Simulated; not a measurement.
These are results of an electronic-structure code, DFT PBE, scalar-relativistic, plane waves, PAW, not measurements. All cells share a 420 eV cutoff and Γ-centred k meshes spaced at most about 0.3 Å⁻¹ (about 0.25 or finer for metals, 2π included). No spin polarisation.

Temperature and zero-point effects are left out.

Two forms of Ta₄O were relaxed alike.

A.

```
Ta O
1.0
     2.95552   -4.67645    0.00000
     2.95552    4.67645    0.00000
    -0.63074    0.00000    2.84469
Ta O
4 1
Direct
  0.25434 0.74565 0.00000
  0.78026 0.78026 0.60067
  0.74565 0.25434 0.00000
  0.21974 0.21974 0.39933
  0.50000 0.50000 0.00000
```

B.

```
Ta O
1.0
     4.39405    0.00000    0.00000
     0.00000    4.39405    0.00000
     0.00000    0.00000    4.39405
Ta O
4 1
Direct
  0.26375 0.73625 0.26375
  0.73625 0.26375 0.26375
  0.73625 0.73625 0.73625
  0.26375 0.26375 0.73625
  0.00000 0.00000 0.00000
```

Task: Which form is favoured at zero pressure, and by what margin per atom?

Result: A is lower, by 202 meV/atom. A has space group C2/m (No. 12), 15.7 Å³/atom and no gap on its mesh; B has space group P-43m (No. 215), 17.0 Å³/atom and no gap. Counting Ta atoms around O (those within 1.25 times the shortest such distance or 1.15 times the sum of covalent radii), A has O 6 and B has O 4. The denser one is the lower, and pressure would at first widen the difference. In A, Ta on a site of symmetry 2 has 1 O at 2.30 Å, 6 Ta at 2.84–2.96 Å, 4 Ta at 3.14–3.20 Å, 2 Ta at 3.38 Å and 2 Ta at 3.67 Å; Ta on a site of symmetry m is surrounded by 2 O at 2.13–2.22 Å, 5 Ta at 2.78–2.91 Å and 8 Ta at 3.09–3.38 Å; O has 6 Ta at 2.13–2.30 Å. In B, around Ta lie 1 O at 2.01 Å and 12 Ta at 2.94–3.28 Å; around O lie 4 Ta at 2.01 Å. Origin: A, invented, then shaken at random and relaxed again; B, invented. Checks on A: no imaginary mode at Γ (other wave vectors untested).

Spin–orbit coupling, which can matter for Ta, is left out. Cells relaxed within their symmetry can be saddle points.
